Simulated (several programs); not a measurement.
What each method gives for NiSSe (Janus 2H monolayer)

A free-standing Janus 2H monolayer of NiSSe, relaxed with r2SCAN in the unnamed code, was computed with several methods. In-plane lattice: a = 3.490 Å, b = 3.490 Å, γ = 120.0°; thickness between the outer nuclei 2.36 Å. Ni is surrounded by 3 S at 2.28 Å and 3 Se at 2.40 Å; S is surrounded by 3 Ni at 2.28 Å and 1 Se at 2.36 Å; Se is surrounded by 1 S at 2.36 Å and 3 Ni at 2.40 Å. The cell comes from a prototype generator: it can be a known phase or a hypothetical one. Spin polarisation is off.

```yaml
crystal:
  lattice:
    - [3.49006, 0.00000, 0.00000]
    - [-1.74503, 3.02248, 0.00000]
    - [0.00000, 0.00000, 29.91933]
  atoms:
    - { symbol: Ni, position: [0.33333, 0.66667, 0.30341] }
    - { symbol: S, position: [0.66667, 0.33333, 0.33892] }
    - { symbol: Se, position: [0.66667, 0.33333, 0.26009] }
```
Periodic in the plane only; c spans the vacuum.

Gaps and times are for a single point on this cell. Times are rough, from shared hosts (Arm Neoverse V2; INTEL XEON PLATINUM 8581C CPU @ 2.10GHz), and each method has its own mesh and cell size. PM6 (MOPAC), PM7 (MOPAC), GFN1-xTB (tblite), GFN2-xTB (tblite) treat a cluster of cells at its zone centre, which samples few k points: where these miss a band edge, the gap comes out too large for that reason alone. Gaps from k meshes are read at a limited set of points (mesh, symmetry points, PBE's band edges), so each method's own least gap may be somewhat smaller. xTB and the PM methods were fitted mostly to molecules, and can miss a solid's gap by electronvolts. Minimal bases can be far off for gaps. Times of the plane-wave rungs are withheld (a dash), since they come from other jobs, hosts and meshes; the meshes of hybrids and Hartree-Fock don't converge their gaps to the digits shown. The open d shell was run without spin, which may not be the ground state of these methods, hybrids least of all. d marks a direct gap, i an indirect one (no mark: not told apart).

| method | kind | gap (eV) | atoms computed | processor time |
| --- | --- | --- | --- | --- |
| GFN1-xTB (tblite) | tight binding | 0 | cluster | – |
| GFN2-xTB (tblite) | tight binding | 0 | cluster | – |
| PM7 (MOPAC) | semi-empirical | 3.04 | cluster | – |
| PM6 (MOPAC) | semi-empirical | 4.13 | cluster | – |
| light PBE (260 eV, its own mesh) | light plane-wave | overlap 0.42 | 3 | 4.2 s |
| PBE/single zeta (GPAW) | small basis | overlap 0.27 | 3 | – |
| LDA | semilocal | overlap 0.45 | 3 | – |
| PBE | semilocal | overlap 0.40 | 3 | – |
| r2SCAN | semilocal | overlap 0.28 | 3 | – |
| PBE+SOC | semilocal | overlap 0.41 | 3 | – |
| PBE0 | hybrid | 0.99 i | 3 | – |
| HSE06 | hybrid | 0.43 i | 3 | – |
| HSE06+SOC | hybrid | 0.37 i | 3 | – |

With PBE and r2SCAN the bands overlap or touch, or nearly. Semilocal functionals can close a real gap, so this doesn't show a metal; small gaps of other methods may in turn close between the points read or with spin-orbit coupling, and the solid may be a semimetal.

Only the rows marked +SOC include spin-orbit coupling.
